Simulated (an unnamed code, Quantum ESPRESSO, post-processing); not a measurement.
# honeycomb CdS, layer by layer, part 5 of 7

Aim: screening, gap and ionisation potential of honeycomb CdS against the number of layers.

Quantum ESPRESSO 7.5; plane-wave DFT, PBE, SG15 norm-conserving pseudopotentials; geometry by the unnamed code with PAW datasets.

So far. Step 7 (Bands along a path, 1 layer: no field): Along this path the valence top lies at Γ and the conduction bottom at Γ. Step 13 (Electrostatic potential, 2 layers): The slope in the vacuum is 0.100 eV/Å for an applied 0.10 V/Å, as it should be.

## 14. Bands along a path, 2 layers: no field

n2.f0.bands.in

```
&control
  prefix = 'n2.f0.bands'
  outdir = './out'
  pseudo_dir = './pseudo'
  calculation = 'bands'
  tefield = .true.
  dipfield = .true.
/
&system
  ibrav = 0
  nat = 4
  ntyp = 2
  ecutwfc = 60
  ecutrho = 240
  occupations = 'smearing'
  smearing = 'fd'
  degauss = 0.004
  edir = 3
  emaxpos = 0.97
  eopreg = 0.04
  eamp = 0.0
  nbnd = 30
/
&electrons
  conv_thr = 1e-07
  mixing_beta = 0.4
  electron_maxstep = 120
  mixing_mode = 'local-TF'
/
ATOMIC_SPECIES
  S   32.0600  S_ONCV_PBE-1.2.upf
  Cd  112.4140  Cd_ONCV_PBE-1.2.upf
CELL_PARAMETERS angstrom
  4.27903949911873 0.00000000000000 0.00000000000000
  -2.13951974955936 3.70575691003386 -0.00000000000000
  0.00000000000000 0.00000000000000 20.30000000000000
ATOMIC_POSITIONS crystal
  S   0.666666666667 0.333333333333 0.419849959515
  Cd  0.333333333333 0.666666666667 0.442452099940
  S   0.333333333333 0.666666666667 0.580147193822
  Cd  0.666666666667 0.333333333333 0.557550746723
K_POINTS crystal_b
4
  0.0000000000 0.0000000000 0.0000000000 12
  0.5000000000 0.0000000000 0.0000000000 12
  0.3333333333 0.3333333333 0.0000000000 12
  0.0000000000 0.0000000000 0.0000000000 1
```

Command:

```sh
$ cp -r out/n2.f0.save out/n2.f0.bands.save
$ cp out/n2.f0.xml out/n2.f0.bands.xml
$ OMP_NUM_THREADS=1 mpirun -n 4 pw.x -nk 4 -in n2.f0.bands.in > n2.f0.bands.out
```

The log of the run:

```text
[banner, memory and clock lines left out]
Program PWSCF v.7.5 starts

          URL

     Presently no symmetry can be used with electric field

     Atomic positions and unit cell read from directory:
     ./out/n2.f0.bands.save/

     G-vector sticks info

     bravais-lattice index     =            0
     lattice parameter (alat)  =       8.0862  a.u.
     unit-cell volume          =    2172.2803 (a.u.)^3
     number of atoms/cell      =            4
     number of atomic types    =            2
     number of electrons       =        52.00
     number of Kohn-Sham states=           30
     kinetic-energy cutoff     =      60.0000  Ry
     charge density cutoff     =     240.0000  Ry
     Exchange-correlation= PBE
                           (   1   4   3   4   0   0   0)

     celldm(1)=   8.086213  celldm(2)=   0.000000  celldm(3)=   0.000000
     celldm(4)=   0.000000  celldm(5)=   0.000000  celldm(6)=   0.000000

     crystal axes: (cart. coord. in units of alat)
               a(1) = (   1.000000   0.000000   0.000000 )
               a(2) = (  -0.500000   0.866025  -0.000000 )
               a(3) = (   0.000000   0.000000   4.744055 )

     reciprocal axes: (cart. coord. in units 2 pi/alat)
               b(1) = (  1.000000  0.577350 -0.000000 )
               b(2) = (  0.000000  1.154701  0.000000 )
               b(3) = ( -0.000000  0.000000  0.210790 )

     PseudoPot. # 1 for S  read from file:
     ./pseudo/S_ONCV_PBE-1.2.upf
     Pseudo is Norm-conserving, Zval =  6.0
     Generated using ONCVPSP code by D. R. Hamann
     Using radial grid of  602 points,  4 beta functions with:
                l(1) =   0
                l(2) =   0
                l(3) =   1
                l(4) =   1

     PseudoPot. # 2 for Cd read from file:
     ./pseudo/Cd_ONCV_PBE-1.2.upf
     Pseudo is Norm-conserving, Zval = 20.0
     Generated using ONCVPSP code by D. R. Hamann
     Using radial grid of  602 points,  6 beta functions with:
                l(1) =   0
                l(2) =   0
                l(3) =   1
                l(4) =   1
                l(5) =   2
                l(6) =   2

     atomic species   valence    mass     pseudopotential
     S                 6.00    32.06000     S ( 1.00)
     Cd               20.00   112.41400     Cd( 1.00)

     No symmetry found

   Cartesian axes

     site n.     atom                  positions (alat units)
         1        S      tau(   1) = (   0.5000000   0.2886751   1.9917914  )
         2        Cd     tau(   2) = (  -0.0000000   0.5773503   2.0990172  )
         3        S      tau(   3) = (  -0.0000000   0.5773503   2.7522504  )
         4        Cd     tau(   4) = (   0.5000000   0.2886751   2.6450516  )

     number of k points=    37  Fermi-Dirac smearing, width (Ry)=  0.0040
                       cart. coord. in units 2pi/alat
        k(    1) = (   0.0000000   0.0000000   0.0000000), wk =   0.0540541
        k(    2) = (   0.0416667   0.0240563   0.0000000), wk =   0.0540541
        k(    3) = (   0.0833333   0.0481125   0.0000000), wk =   0.0540541
        k(    4) = (   0.1250000   0.0721688   0.0000000), wk =   0.0540541
        k(    5) = (   0.1666667   0.0962250   0.0000000), wk =   0.0540541
        k(    6) = (   0.2083333   0.1202813   0.0000000), wk =   0.0540541
        k(    7) = (   0.2500000   0.1443376   0.0000000), wk =   0.0540541
        k(    8) = (   0.2916667   0.1683938   0.0000000), wk =   0.0540541
        k(    9) = (   0.3333333   0.1924501   0.0000000), wk =   0.0540541
        k(   10) = (   0.3750000   0.2165064   0.0000000), wk =   0.0540541
        k(   11) = (   0.4166667   0.2405626   0.0000000), wk =   0.0540541
        k(   12) = (   0.4583333   0.2646189   0.0000000), wk =   0.0540541
        k(   13) = (   0.5000000   0.2886751   0.0000000), wk =   0.0540541
        k(   14) = (   0.4861111   0.3127314   0.0000000), wk =   0.0540541
        k(   15) = (   0.4722222   0.3367877   0.0000000), wk =   0.0540541
        k(   16) = (   0.4583333   0.3608439   0.0000000), wk =   0.0540541
        k(   17) = (   0.4444444   0.3849002   0.0000000), wk =   0.0540541
        k(   18) = (   0.4305556   0.4089564   0.0000000), wk =   0.0540541
        k(   19) = (   0.4166667   0.4330127   0.0000000), wk =   0.0540541
        k(   20) = (   0.4027778   0.4570690   0.0000000), wk =   0.0540541
        k(   21) = (   0.3888889   0.4811252   0.0000000), wk =   0.0540541
        k(   22) = (   0.3750000   0.5051815   0.0000000), wk =   0.0540541
        k(   23) = (   0.3611111   0.5292377   0.0000000), wk =   0.0540541
        k(   24) = (   0.3472222   0.5532940   0.0000000), wk =   0.0540541
        k(   25) = (   0.3333333   0.5773503   0.0000000), wk =   0.0540541
        k(   26) = (   0.3055556   0.5292377   0.0000000), wk =   0.0540541
        k(   27) = (   0.2777778   0.4811252   0.0000000), wk =   0.0540541
        k(   28) = (   0.2500000   0.4330127   0.0000000), wk =   0.0540541
        k(   29) = (   0.2222222   0.3849002   0.0000000), wk =   0.0540541
        k(   30) = (   0.1944444   0.3367877   0.0000000), wk =   0.0540541
        k(   31) = (   0.1666667   0.2886751   0.0000000), wk =   0.0540541
        k(   32) = (   0.1388889   0.2405626   0.0000000), wk =   0.0540541
        k(   33) = (   0.1111111   0.1924501   0.0000000), wk =   0.0540541
        k(   34) = (   0.0833333   0.1443376   0.0000000), wk =   0.0540541
        k(   35) = (   0.0555556   0.0962250   0.0000000), wk =   0.0540541
        k(   36) = (   0.0277778   0.0481125   0.0000000), wk =   0.0540541
        k(   37) = (   0.0000000   0.0000000   0.0000000), wk =   0.0540541

     Dense  grid:   136365 G-vectors     FFT dimensions: (  40,  40, 192)

     The potential is recalculated from file :
     ./out/n2.f0.bands.save/charge-density

     Adding external electric field

     Computed dipole along edir(3) :
        Dipole                0.0001 Ry au,          0.0002 Debye
        Dipole field          0.0000 Ry au,

        Potential amp.       -0.0000 Ry
        Total length         36.8270 bohr

     Starting wfcs are random

     Band Structure Calculation
     Davidson diagonalization with overlap

     ethr =  1.92E-10,  avg # of iterations = 48.6

     End of band structure calculation

          k = 0.0000 0.0000 0.0000 ( 16979 PWs)   bands (ev):

  -103.2261-103.2257 -64.2853 -64.2853 -64.2834 -64.2834 -64.2635 -64.2597
   -13.8534 -13.5726  -9.6213  -9.6213  -9.5417  -9.5417  -9.1766  -9.1766
    -8.9884  -8.8923  -8.8923  -8.8439  -4.9312  -2.4076  -2.4076  -2.2452
    -1.9376  -1.9376  -0.0650   0.3046   3.6044   3.9072

          k = 0.0417 0.0241 0.0000 ( 16967 PWs)   bands (ev):

[...]
-2.9006  -2.2804   1.6602   2.0240   3.0774   4.0315

          k = 0.4722 0.3368 0.0000 ( 17066 PWs)   bands (ev):

  -103.2261-103.2258 -64.2856 -64.2852 -64.2842 -64.2833 -64.2621 -64.2609
   -13.4667 -13.3831  -9.3315  -9.3157  -9.3104  -9.2489  -9.2033  -9.1781
    -9.1185  -8.8953  -8.7969  -8.7233  -5.8135  -5.4050  -3.7544  -3.2494
    -2.9275  -2.2857   1.7511   2.0828   3.0859   4.0411

          k = 0.4583 0.3608 0.0000 ( 17084 PWs)   bands (ev):

  -103.2261-103.2258 -64.2856 -64.2852 -64.2842 -64.2833 -64.2621 -64.2609
   -13.4626 -13.3823  -9.3293  -9.3134  -9.3121  -9.2521  -9.2049  -9.1750
    -9.1198  -8.9006  -8.7794  -8.7176  -5.7968  -5.4041  -3.8476  -3.2618
    -2.9607  -2.2951   1.8962   2.1752   3.0995   4.0565

          k = 0.4444 0.3849 0.0000 ( 17078 PWs)   bands (ev):

  -103.2261-103.2258 -64.2856 -64.2851 -64.2843 -64.2833 -64.2621 -64.2609
   -13.4571 -13.3813  -9.3265  -9.3165  -9.3070  -9.2559  -9.2079  -9.1707
    -9.1217  -8.9072  -8.7572  -8.7101  -5.7738  -5.4035  -3.9664  -3.2943
    -2.9838  -2.3093   2.0869   2.2936   3.1175   4.0765

          k = 0.4306 0.4090 0.0000 ( 17068 PWs)   bands (ev):

  -103.2260-103.2258 -64.2856 -64.2851 -64.2843 -64.2833 -64.2620 -64.2610
   -13.4503 -13.3803  -9.3251  -9.3173  -9.3002  -9.2598  -9.2121  -9.1655
    -9.1241  -8.9148  -8.7319  -8.7013  -5.7446  -5.4039  -4.1019  -3.3526
    -2.9849  -2.3290   2.3132   2.4288   3.1389   4.0995

          k = 0.4167 0.4330 0.0000 ( 17052 PWs)   bands (ev):

  -103.2260-103.2258 -64.2857 -64.2850 -64.2843 -64.2833 -64.2620 -64.2610
   -13.4426 -13.3795  -9.3268  -9.3137  -9.2919  -9.2635  -9.2175  -9.1601
    -9.1269  -8.9227  -8.7057  -8.6915  -5.7098  -5.4062  -4.2454  -3.4296
    -2.9645  -2.3545   2.5633   2.5707   3.1632   4.1224

          k = 0.4028 0.4571 0.0000 ( 17074 PWs)   bands (ev):

  -103.2260-103.2258 -64.2857 -64.2850 -64.2844 -64.2833 -64.2619 -64.2611
   -13.4342 -13.3792  -9.3289  -9.3080  -9.2824  -9.2668  -9.2238  -9.1549
    -9.1301  -8.9305  -8.6812  -8.6803  -5.6704  -5.4112  -4.3886  -3.5131
    -2.9288  -2.3862   2.7095   2.8215   3.1925   4.1414

          k = 0.3889 0.4811 0.0000 ( 17100 PWs)   bands (ev):

  -103.2260-103.2258 -64.2857 -64.2850 -64.2844 -64.2833 -64.2618 -64.2611
   -13.4253 -13.3795  -9.3303  -9.3013  -9.2724  -9.2694  -9.2308  -9.1503
    -9.1334  -8.9377  -8.6705  -8.6577  -5.6278  -5.4199  -4.5234  -3.5926
    -2.8824  -2.4243   2.8364   3.0493   3.2513   4.1513

          k = 0.3750 0.5052 0.0000 ( 17068 PWs)   bands (ev):

  -103.2260-103.2258 -64.2857 -64.2849 -64.2844 -64.2833 -64.2618 -64.2612
   -13.4164 -13.3807  -9.3309  -9.2941  -9.2711  -9.2626  -9.2384  -9.1465
    -9.1367  -8.9440  -8.6597  -8.6397  -5.5843  -5.4325  -4.6416  -3.6608
    -2.8285  -2.4689   2.9448   3.1462   3.4257   4.1469

          k = 0.3611 0.5292 0.0000 ( 17094 PWs)   bands (ev):

  -103.2260-103.2258 -64.2857 -64.2849 -64.2845 -64.2833 -64.2617 -64.2613
   -13.4078 -13.3832  -9.3309  -9.2871  -9.2715  -9.2544  -9.2463  -9.1436
    -9.1394  -8.9490  -8.6491  -8.6280  -5.5437  -5.4490  -4.7349  -3.7123
    -2.7692  -2.5199   3.0306   3.1624   3.6526   4.1240

          k = 0.3472 0.5533 0.0000 ( 17076 PWs)   bands (ev):

  -103.2260-103.2258 -64.2857 -64.2848 -64.2845 -64.2833 -64.2616 -64.2613
   -13.3998 -13.3871  -9.3306  -9.2821  -9.2690  -9.2548  -9.2483  -9.1418
    -9.1412  -8.9522  -8.6387  -8.6241  -5.5102  -5.4679  -4.7949  -3.7441
    -2.7061  -2.5772   3.0929   3.1549   3.8641   4.0809

          k = 0.3333 0.5774 0.0000 ( 17112 PWs)   bands (ev):

  -103.2260-103.2258 -64.2857 -64.2848 -64.2845 -64.2833 -64.2616 -64.2614
   -13.3929 -13.3925  -9.3304  -9.2807  -9.2626  -9.2626  -9.2463  -9.1415
    -9.1414  -8.9533  -8.6291  -8.6288  -5.4870  -5.4868  -4.8155  -3.7547
    -2.6407  -2.6405   3.1324   3.1325   4.0183   4.0188

          k = 0.3056 0.5292 0.0000 ( 17090 PWs)   bands (ev):

  -103.2260-103.2258 -64.2857 -64.2849 -64.2845 -64.2833 -64.2617 -64.2613
   -13.4098 -13.3824  -9.3324  -9.2829  -9.2773  -9.2545  -9.2450  -9.1485
    -9.1365  -8.9488  -8.6660  -8.6120  -5.5118  -5.4605  -4.7416  -3.7142
    -2.7832  -2.5077   3.0510   3.1539   3.8493   3.8931

          k = 0.2778 0.4811 0.0000 ( 17094 PWs)   bands (ev):

  -103.2260-103.2258 -64.2857 -64.2850 -64.2844 -64.2833 -64.2619 -64.2611
   -13.4360 -13.3791  -9.3429  -9.2891  -9.2841  -9.2767  -9.2269  -9.1713
    -9.1267  -8.9372  -8.7333  -8.6005  -5.4941  -5.4147  -4.5601  -3.6021
    -2.9409  -2.3801   2.9253   3.1146   3.6497   3.7363

          k = 0.2500 0.4330 0.0000 ( 17102 PWs)   bands (ev):

  -103.2261-103.2258 -64.2857 -64.2850 -64.2843 -64.2833 -64.2621 -64.2609
   -13.4717 -13.3838  -9.3657  -9.3090  -9.2964  -9.2789  -9.2124  -9.2113
    -9.1204  -8.9234  -8.8118  -8.5975  -5.4088  -5.3156  -4.3189  -3.4355
    -3.1019  -2.2663   2.7500   3.0135   3.4658   3.6230

          k = 0.2222 0.3849 0.0000 ( 17080 PWs)   bands (ev):

  -103.2261-103.2258 -64.2856 -64.2851 -64.2841 -64.2833 -64.2624 -64.2607
   -13.5165 -13.3968  -9.3979  -9.3477  -9.2990  -9.2690  -9.2638  -9.2138
    -9.1215  -8.9115  -8.8739  -8.6056  -5.2428  -5.1663  -4.0457  -3.2470
    -3.2310  -2.1728   2.5156   2.8237   3.3522   3.5557

          k = 0.1944 0.3368 0.0000 ( 17076 PWs)   bands (ev):

  -103.2261-103.2257 -64.2856 -64.2852 -64.2840 -64.2833 -64.2626 -64.2605
   -13.5686 -13.4174  -9.4355  -9.3913  -9.3253  -9.2922  -9.2729  -9.2367
    -9.1140  -8.9035  -8.9028  -8.6253  -4.9952  -4.9939  -3.7636  -3.3418
    -3.0041  -2.1030   2.2223   2.5503   3.3181   3.5338

          k = 0.1667 0.2887 0.0000 ( 17050 PWs)   bands (ev):

  -103.2261-103.2257 -64.2855 -64.2852 -64.2839 -64.2833 -64.2628 -64.2603
   -13.6253 -13.4439  -9.4755  -9.4389  -9.3809  -9.3308  -9.2826  -9.2292
    -9.0938  -8.9107  -8.8971  -8.6551  -4.8452  -4.6738  -3.5175  -3.3120
    -2.7698  -2.0575   1.8821   2.2237   3.3386   3.5611

          k = 0.1389 0.2406 0.0000 ( 17036 PWs)   bands (ev):

  -103.2261-103.2257 -64.2854 -64.2853 -64.2837 -64.2833 -64.2630 -64.2601
   -13.6831 -13.4737  -9.5152  -9.4880  -9.4293  -9.3955  -9.2667  -9.2148
    -9.0684  -8.9095  -8.8938  -8.6921  -4.7692  -4.2924  -3.3294  -3.1063
    -2.5429  -2.0343   1.5111   1.8612   3.3953   3.6446

          k = 0.1111 0.1925 0.0000 ( 17000 PWs)   bands (ev):

  -103.2261-103.2257 -64.2854 -64.2853 -64.2836 -64.2833 -64.2632 -64.2600
   -13.7378 -13.5040  -9.5517  -9.5339  -9.4688  -9.4497  -9.2461  -9.2015
    -9.0424  -8.9059  -8.8921  -8.7329  -4.7732  -3.8684  -3.0770  -2.8618
    -2.3374  -2.0305   1.1231   1.4735   3.4702   3.7875

          k = 0.0833 0.1443 0.0000 ( 16988 PWs)   bands (ev):

  -103.2261-103.2257 -64.2853 -64.2853 -64.2835 -64.2833 -64.2633 -64.2599
   -13.7853 -13.5315  -9.5819  -9.5717  -9.5000  -9.4908  -9.2230  -9.1907
    -9.0193  -8.9018  -8.8916  -8.7735  -4.8210  -3.4244  -2.7743  -2.6263
    -2.1661  -2.0442   0.7314   1.0765   3.5396   3.9709

          k = 0.0556 0.0962 0.0000 ( 16986 PWs)   bands (ev):

  -103.2261-103.2257 -64.2853 -64.2853 -64.2834 -64.2834 -64.2634 -64.2598
   -13.8222 -13.5535  -9.6039  -9.5992  -9.5229  -9.5193  -9.2004  -9.1829
    -9.0020  -8.8975  -8.8917  -8.8093  -4.8762  -2.9921  -2.5528  -2.3406
    -2.0798  -2.0386   0.3593   0.7032   3.5834   3.9922

          k = 0.0278 0.0481 0.0000 ( 16952 PWs)   bands (ev):

  -103.2261-103.2257 -64.2853 -64.2853 -64.2834 -64.2834 -64.2635 -64.2598
   -13.8455 -13.5677  -9.6170  -9.6158  -9.5369  -9.5361  -9.1832  -9.1782
    -8.9917  -8.8938  -8.8921  -8.8346  -4.9166  -2.6188  -2.4427  -2.1513
    -2.0593  -1.9625   0.0596   0.4165   3.6008   3.9301

          k = 0.0000 0.0000 0.0000 ( 16979 PWs)   bands (ev):

  -103.2261-103.2257 -64.2853 -64.2853 -64.2834 -64.2834 -64.2635 -64.2597
   -13.8534 -13.5726  -9.6213  -9.6213  -9.5417  -9.5417  -9.1766  -9.1766
    -8.9884  -8.8923  -8.8923  -8.8439  -4.9312  -2.4076  -2.4076  -2.2452
    -1.9376  -1.9376  -0.0650   0.3046   3.6044   3.9072

     XML data file, pseudopotentials, collected wavefunctions

```

This step gave:

| Item | Value |
| --- | --- |
| dipole along the normal | 4.16e-5 e·Å |
| valence top, on the run's zero | -1.938 eV |
| conduction bottom, on the run's zero | -0.06498 eV |
| gap by band count | 1.873 eV |

Band numbers count within the set of bands kept for display. The electronic bands at the labelled points (eV, zero at the highest filled level of the SCF mesh; v1 is the highest filled band, c1 the lowest empty one):

```
  point     v4     v3     v2     v1    c1    c2    c3    c4
      Γ  -0.47  -0.31   0.00   0.00  1.87  2.24  5.54  5.84
halfway  -1.41  -1.15  -0.50  -0.12  3.39  3.60  5.22  5.90
      M  -1.74  -1.31  -0.95  -0.34  3.57  3.94  5.01  5.97
halfway  -2.31  -1.49  -1.03  -0.42  4.50  4.51  5.10  6.06
      K  -2.88  -1.82  -0.70  -0.70  5.07  5.07  5.96  5.96
halfway  -1.58  -1.37  -0.83  -0.12  3.82  4.16  5.28  5.50
      Γ  -0.47  -0.31   0.00   0.00  1.87  2.24  5.54  5.84
```

Along this path the valence top lies at Γ and the conduction bottom at Γ.

## 15. Polarisability from the dipole between 0 and 0.1 V/A, 2 layers

This step gave:

```
change of slope in the vacuum : 0.10000 eV/Å
polarisability a cell         : 6.353 Å³
sheet polarisability 4πα/A    : 5.034 Å
```

The change of the potential energy, second field less first by z:

```
z (Å)  change of the potential energy, second field less first (eV)
  0.0                                                        -0.381
  0.5                                                        -0.712
  1.0                                                        -0.662
  1.5                                                        -0.612
  2.0                                                        -0.562
  2.5                                                        -0.512
  3.0                                                        -0.462
  3.5                                                        -0.412
  4.0                                                        -0.362
  4.5                                                        -0.312
  5.0                                                        -0.263
  5.5                                                        -0.213
  6.0                                                        -0.164
  6.5                                                        -0.117
  7.0                                                       -0.0745
  7.5                                                       -0.0424
  8.0                                                       -0.0257
  8.5                                                       -0.0193
  9.0                                                       -0.0155
  9.5                                                       -0.0123
 10.0                                                      -0.00363
 10.5                                                       0.00795
 11.0                                                        0.0137
 11.5                                                        0.0169
 12.0                                                        0.0216
 12.5                                                        0.0311
 13.0                                                        0.0544
 13.5                                                        0.0918
 14.0                                                         0.137
 14.5                                                         0.185
 15.0                                                         0.234
 15.5                                                         0.284
 16.0                                                         0.334
 16.5                                                         0.384
 17.0                                                         0.434
 17.5                                                         0.484
 18.0                                                         0.534
 18.5                                                         0.584
 19.0                                                         0.634
 19.5                                                         0.684
 20.0                                                         0.153
```

(Continued in part 6 of 7.)

[Logs are printed without paths, hosts, clocks, repeated set-up lines and the standing remarks that a program may print on its own settings, such as how far it seeks lower states.]

[Hosts, paths, dates, database ids (printed as entryN), source tags and the programs' standing remarks are cut or masked in the printed files.]

[Maps of the electrostatic potential energy from the unnamed code leave out the sawtooth potential of an applied field or a dipole correction, so their vacuum need not be flat; planar profiles and work functions include it.]
